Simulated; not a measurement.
A relaxed cell of LuF₃ is given with its symmetry left out. The cell was found from a structure generator's guess, not taken from experiment.

These are results of DFT PBE, scalar-relativistic, plane waves, PAW, not measurements. Cutoff 420 eV, Γ-centred mesh, Gaussian smearing, no spin polarisation.

```
Lu F
1.0
     4.37206    0.00000    0.00000
    -2.18603    3.78632    0.00000
     0.00000    0.00000    2.91740
Lu F
1 3
Direct
  0.00000 0.00000 0.50000
  0.50000 0.00000 0.00000
  0.00000 0.50000 0.00000
  0.50000 0.50000 0.00000
```

Formation energies are uncorrected and refer to the elements' standard structures at the same level (F₂ as a molecule).

(1) Find its symmetry and describe it.

(2) How far does it lie from the elements in energy?

(3) Is it a metal?

## Answers

(1) P6/mmm (No. 191). Conventional cell: a = 4.372 Å, c = 2.917 Å. Lu has 12 F at 2.63 Å and 2 Lu at 2.92 Å; F is surrounded by 4 F at 2.19 Å and 4 Lu at 2.63 Å.

(2) −2.40 eV/atom.

(3) Yes, bands cross the Fermi level on the 12×12×16 mesh.

The last run used a 12×12×16 mesh (in the run's order of axes) for its 4-atom cell and Gaussian smearing of 0.10 eV. Symmetry constrained the relaxation, so the result can be a saddle point. Another cell of LuF3 relaxed alike, in P2_1/m, lies 1.58 eV/atom lower, so this cell isn't the stable form at this level.

Wall time of the runs, where recorded: PBE single point (4 atoms), 3 s; PBE cell relaxation (4 runs, 4 to 8 atoms), 12 to 96 s each. They ran on one thread of Arm Neoverse V1. Launch command: `dft run input.yaml --threads 1 --pin off --max-ram 2560MiB --backend cpu --events-out ev --progress --plain --runs-dir out`. Each time covers all that its run computed. The hosts were shared, and the program was a development build.
